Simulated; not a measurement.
Level of theory: DFT PBE, scalar-relativistic, plane waves, PAW. Settings: cutoff 420 eV, Γ-centred meshes spaced at most about 0.3 Å⁻¹, and about 0.25 Å⁻¹ or finer for metals (2π included), Gaussian smearing. No spin polarisation.

Each guess is relaxed in cell and atoms at zero pressure, on a coarse mesh first where it starts far from rest and then on a converged one. The steps can't lower the symmetry of the start, but it can rise. Energies are static (0 K, no zero-point motion).

Two unrelaxed guesses for ScSiS4:

A.

Space group F-43m (No. 216). a = 7.793 Å, b = 7.793 Å, c = 7.793 Å, α = 90.00°, β = 90.00°, γ = 90.00°
```csv
atom,site,symmetry,x,y,z
Sc,4a,-43m,0.0000,0.0000,0.0000
Si,4d,-43m,0.2500,0.2500,0.7500
S,16e,.3m,0.1239,0.3761,0.1239
```

B.

Space group P4/mmm (No. 123). a = 3.936 Å, b = 3.936 Å, c = 6.693 Å, α = 90.00°, β = 90.00°, γ = 90.00°
| atom | site | symmetry | x | y | z |
| --- | --- | --- | --- | --- | --- |
| Sc | 1d | 4/mmm | 0.5000 | 0.5000 | 0.5000 |
| Si | 1a | 4/mmm | 0.0000 | 0.0000 | 0.0000 |
| S | 2g | 4mm | 0.0000 | 0.0000 | 0.6053 |
| S | 2h | 4mm | 0.5000 | 0.5000 | 0.1057 |

**Question.** Do they relax into the same structure? If not, which is lower?

**Answer.** No. B ends lower, by 0.87 eV/atom. A: F-43m at 19.7 Å³/atom → F-43m at 17.3 Å³/atom; B: P4/mmm at 17.3 Å³/atom → P4/mmm at 21.3 Å³/atom. Counting S atoms around Sc and Si (those within 1.25 times the shortest such distance or 1.15 times the sum of covalent radii, 1.27 where that leaves under three; the shortest distance is added where it exceeds 1.18 times the sum of covalent radii), the end of A has Sc 12, Si 12 from 3.1 Å and the end of B has Sc 8, Si 8 from 2.6 Å. The end of B holds S–S pairs (shortest 2.12 Å); in the end of A the shortest S–S distance is 2.62 Å, near bonding range too. End of A. Conventional cell: a = 7.461 Å. Sc has 12 S at 3.09 Å and 4 Si at 3.23 Å; Si has 12 S at 3.10 Å and 4 Sc at 3.23 Å; S has 6 S at 2.62–2.65 Å, 3 Sc at 3.09 Å and 3 Si at 3.10 Å. End of B. Conventional cell: a = 3.408 Å, c = 11.020 Å. Around Sc lie 8 S at 2.76 Å and 4 Sc at 3.41 Å; around Si lie 8 S at 2.63 Å; around S on its first site lie 1 S at 2.69 Å and 4 Sc at 2.76 Å; 1 more site not described.

Ends held by symmetry can be saddle points. Neither end is the lowest form computed: that has space group P4mm (No. 99) and lies 57 meV/atom below the better end. No dispersion correction is applied, so the spacing and binding between layers, chains or molecules are poorly described (P4/mmm), and this can change margins and order among such cells. In P4/mmm, F-43m an odd number of electrons in the primitive cell allows no gap without spin; a larger cell or a magnetic state could open one. A magnetic state wasn't ruled out in cells without spin, among them P4/mmm, F-43m. Some structure types and database cells were kept out of the candidates from the start, so a known form may be missing.
